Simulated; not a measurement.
**Step by step: CuCl$_{2}$, relaxation of cell and atoms**

Method: DFT, PBE, PAW with the program's default frozen-core files, scalar-relativistic.

Command: `dft run input.yaml --threads 1 --pin off --max-ram 3072MiB --backend cpu --events-out ev --progress --plain --runs-dir out` The run took 24 s on 1 thread of Intel(R) Xeon(R) Platinum 8488C (Sapphire Rapids), on a shared host.

```yaml
crystal:
  lattice:
    - [0.0, 2.5869530838, 2.5869530838]
    - [2.5869530838, 0.0, 2.5869530838]
    - [2.5869530838, 2.5869530838, 0.0]
  atoms:
    - { symbol: Cu, position: [0.0, 0.0, 0.0] }
    - { symbol: Cl, position: [0.25, 0.25, 0.25] }
    - { symbol: Cl, position: [0.75, 0.75, 0.75] }
kpoints:
  mp_grid: { grid: [11, 11, 11] }
scf:
  occupations: { method: fermi_dirac, width: 0.03 }
hamiltonian:
  xc: pbe
  pseudopotentials: { kind: paw }
output:
  forces: true
  stress: true
  write_density: true
  write_potential: true
  elf: true
  volumetric_format: npy
relax:
  f_tol: 0.005
  max_steps: 80
  cell: {}
```

The cell is built from the fluorite type as a first guess.

The cutoff is 420 eV; energies and pressures of the walk include the program's estimate of the Pulay term.

Each frame lists the cell vectors (Å), then Cartesian positions (Å); symmetry keeps all forces zero. Free energies count from the first step, -8779.8159 eV.

The walk took 11 evaluations in all; steps that aren't listed are left out.

Step 1: E = 0.0 meV, P = 95.96 GPa

```
cell 0.0000 2.5870 2.5870 2.5870 0.0000 2.5870 2.5870 2.5870 0.0000
Cu    0.0000    0.0000    0.0000
Cl    1.2935    1.2935    1.2935
Cl    3.8804    3.8804    3.8804
```

Step 2: E = -2349.9 meV, P = 50.54 GPa

```
cell 0.0000 2.7131 2.7131 2.7131 0.0000 2.7131 2.7131 2.7131 0.0000
Cu    0.0000    0.0000    0.0000
Cl    1.3565    1.3565    1.3565
Cl    4.0696    4.0696    4.0696
```

Step 3:

```
cell 0.0000 2.8392 2.8392 2.8392 0.0000 2.8392 2.8392 2.8392 0.0000
Cu    0.0000    0.0000    0.0000
Cl    1.4196    1.4196    1.4196
Cl    4.2588    4.2588    4.2588
```

Step 4: E = -4189.8 meV, P = 5.18 GPa

```
cell 0.0000 2.9673 2.9673 2.9673 0.0000 2.9673 2.9673 2.9673 0.0000
Cu    0.0000    0.0000    0.0000
Cl    1.4837    1.4837    1.4837
Cl    4.4510    4.4510    4.4510
```

Step 5: E = -4227.0 meV, P = 0.38 GPa

```
cell 0.0000 3.0086 3.0086 3.0086 0.0000 3.0086 3.0086 3.0086 0.0000
Cu    0.0000    0.0000    0.0000
Cl    1.5043    1.5043    1.5043
Cl    4.5129    4.5129    4.5129
```

Step 6: E = -4227.1 meV, P = 0.00 GPa

```
cell 0.0000 3.0120 3.0120 3.0120 0.0000 3.0120 3.0120 3.0120 0.0000
Cu    0.0000    0.0000    0.0000
Cl    1.5060    1.5060    1.5060
Cl    4.5179    4.5179    4.5179
```

Step 7: E = -4373.9 meV, P = 4.77 GPa (the cell of the step before, solved again on a basis chosen afresh, hence the jump)

Step 8: E = -4422.0 meV, P = 2.00 GPa

```
cell 0.0000 3.0544 3.0544 3.0544 0.0000 3.0544 3.0544 3.0544 0.0000
Cu    0.0000    0.0000    0.0000
Cl    1.5272    1.5272    1.5272
Cl    4.5815    4.5815    4.5815
```

Step 9: E = -4433.9 meV, P = 0.25 GPa

```
cell 0.0000 3.0866 3.0866 3.0866 0.0000 3.0866 3.0866 3.0866 0.0000
Cu    0.0000    0.0000    0.0000
Cl    1.5433    1.5433    1.5433
Cl    4.6299    4.6299    4.6299
```

(1) Give the energy, pressure of step 3.

(2) How does the relaxation end?

Results:

(1) E = -3643.3 meV, P = 23.26 GPa
```
Cu    0.0000    0.0000    0.0000
Cl    1.4196    1.4196    1.4196
Cl    4.2588    4.2588    4.2588
```

(2) It converges, with a = 6.183 Å, b = 6.183 Å, c = 6.183 Å, α = 90.00°, β = 90.00°, γ = 90.00° (conventional cell, space group Fm-3m). The last solve (on a basis chosen afresh for the final cell, so its energy is not quite comparable) gives E = -4434.9 meV, P = -0.02 GPa:
```
cell 0.0000 3.0913 3.0913 3.0913 0.0000 3.0913 3.0913 3.0913 0.0000
Cu    0.0000    0.0000    0.0000
Cl    1.5457    1.5457    1.5457
Cl    4.6370    4.6370    4.6370
```
